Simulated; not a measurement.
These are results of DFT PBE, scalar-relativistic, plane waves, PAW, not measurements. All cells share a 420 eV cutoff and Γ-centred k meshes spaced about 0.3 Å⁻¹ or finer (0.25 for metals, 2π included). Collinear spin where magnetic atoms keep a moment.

These are static total energies at zero pressure.

Two relaxed structures of Na2Fe2S3:

A. (ferromagnetic moments up to 3.2 μB)

Space group I4/mmm (No. 139). a = 5.018 Å, b = 5.018 Å, c = 11.383 Å, α = 90.00°, β = 90.00°, γ = 90.00°
```csv
atom,site,symmetry,x,y,z
Na,4c,mmm.,0.0000,0.5000,0.0000
Fe,4e,4mm,0.5000,0.5000,0.2021
S,2b,4/mmm,0.5000,0.5000,0.0000
S,4d,-4m2,0.0000,0.5000,0.2500
```

B. (ferromagnetic moments up to 2.9 μB)

Space group P-3m1 (No. 164). a = 3.914 Å, b = 3.914 Å, c = 10.879 Å, α = 90.00°, β = 90.00°, γ = 120.00°
| atom | site | symmetry | x | y | z |
| --- | --- | --- | --- | --- | --- |
| Na | 2d | 3m. | 0.3333 | 0.6667 | 0.6380 |
| Fe | 2c | 3m. | 0.0000 | 0.0000 | 0.8902 |
| S | 2d | 3m. | 0.3333 | 0.6667 | 0.1390 |
| S | 1b | -3m. | 0.0000 | 0.0000 | 0.5000 |

Question: Which form is favoured at zero pressure, and by what margin per atom?

Answer: B is lower, by 19 meV/atom. A has space group I4/mmm (No. 139), 20.5 Å³/atom and no gap on its mesh; B has space group P-3m1 (No. 164), 20.6 Å³/atom and no gap. Counting S atoms around Fe and Na (those within 1.25 times the shortest such distance or 1.15 times the sum of covalent radii; a plus sign parts nearer from farther groups), A has Na 2+2, Fe 1+4 and B has Na 3+3, Fe 3. In A, Na has 2 S at 2.51 Å and 2 S at 2.85 Å; Fe has 1 S at 2.30 Å and 4 S at 2.57 Å; S on a site of symmetry 4/mmm has 2 Fe at 2.30 Å and 4 Na at 2.51 Å; 1 more site not described. In B, around Na lie 3 S at 2.71 Å and 3 S at 3.32 Å; Fe has 3 S at 2.28 Å and 1 Fe at 2.39 Å; around S on a site of symmetry 3m lie 3 Fe at 2.28 Å; 1 more site not described. Both come from trial cells of a structure search.

The k mesh leaves some 4 meV/atom of noise in the energy of each metallic cell. No Hubbard U is applied to the 3d shell of Fe. Another magnetic order may lie lower. Cells relaxed within their symmetry can be saddle points.

Of two of the runs behind this (PBE cell relaxation; inputs of 7 atoms), the shorter took 5.2 min of wall time and the longer 8.3 min, on one thread of Arm Neoverse V1. Launch command: `dft run input.yaml --threads 1 --pin off --max-ram 2560MiB --backend cpu --events-out ev --progress --plain --runs-dir out`. The hosts were shared, so the times are rough. The program was a development build.
